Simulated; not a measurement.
All numbers below come from DFT PBE, scalar-relativistic, plane waves, PAW. Plane waves to 420 eV, a 6×6×14 mesh through Γ for the 8-atom cell and 0.10 eV Gaussian smearing; no spin polarisation.

Energies over the elements count from the elements' standard structures at the same level (N₂ as a molecule), with no fitted energy shifts.

Problem. Give a relaxed trial structure of a hexagonal metal made of N, Ta and Ti, with a formation energy near −1.18 eV/atom and about 11 Å³ per atom, in a cell of 8 atoms.

Solution. Ta₃TiN₄, space group P-6m2 (No. 187). Ti is surrounded by 6 N at 2.21 Å, 2 Ti at 2.86 Å and 6 Ta at 2.94 Å; Ta has 6 N at 2.21–2.23 Å, 6 Ta at 2.86–2.96 Å and 2 Ti at 2.94 Å; N on a site of symmetry -6m2 is surrounded by 6 Ta at 2.23 Å; N on a site of symmetry mm2 has 4 Ta at 2.21 Å and 2 Ti at 2.21 Å.

```
Ti Ta N
1.0
     5.87447    0.00000    0.00000
    -2.93724    5.08744    0.00000
     0.00000    0.00000    2.85512
Ti Ta N
1 3 4
Direct
  0.66667 0.33333 0.50000
  0.16817 0.33634 0.50000
  0.16817 0.83183 0.50000
  0.66366 0.83183 0.50000
  0.00000 0.00000 0.00000
  0.99906 0.49953 0.00000
  0.50047 0.00094 0.00000
  0.50047 0.49953 0.00000
```

- Volume per atom: 10.67 Å³
- Density: 12.59 g/cm³
- Energy over the elements: −1.18 eV/atom
- Gap on the 6×6×14 mesh of the 8-atom cell: 0 eV (a metal)

The cell was found from a structure generator's guess, not taken from experiment. The answer needn't be unique; the calculation gave this one.

Spin–orbit coupling, which can matter for Ta, is left out. Symmetry constrained the relaxation, so the result can be a saddle point.

Wall-clock times with 8 atoms in the input, where recorded: PBE single point, 53 s; PBE cell relaxation (2 runs), 3.3 to 5.9 min each. They ran on one thread of Intel Xeon at 2.5 GHz (Skylake/Cascade Lake). Launch command: `dft run input.yaml --threads 1 --pin off --max-ram 2560MiB --backend cpu --events-out ev --progress --plain --runs-dir out`. The times give a sense of scale, and aren't a controlled comparison. The hosts were shared, and the program was a development build.
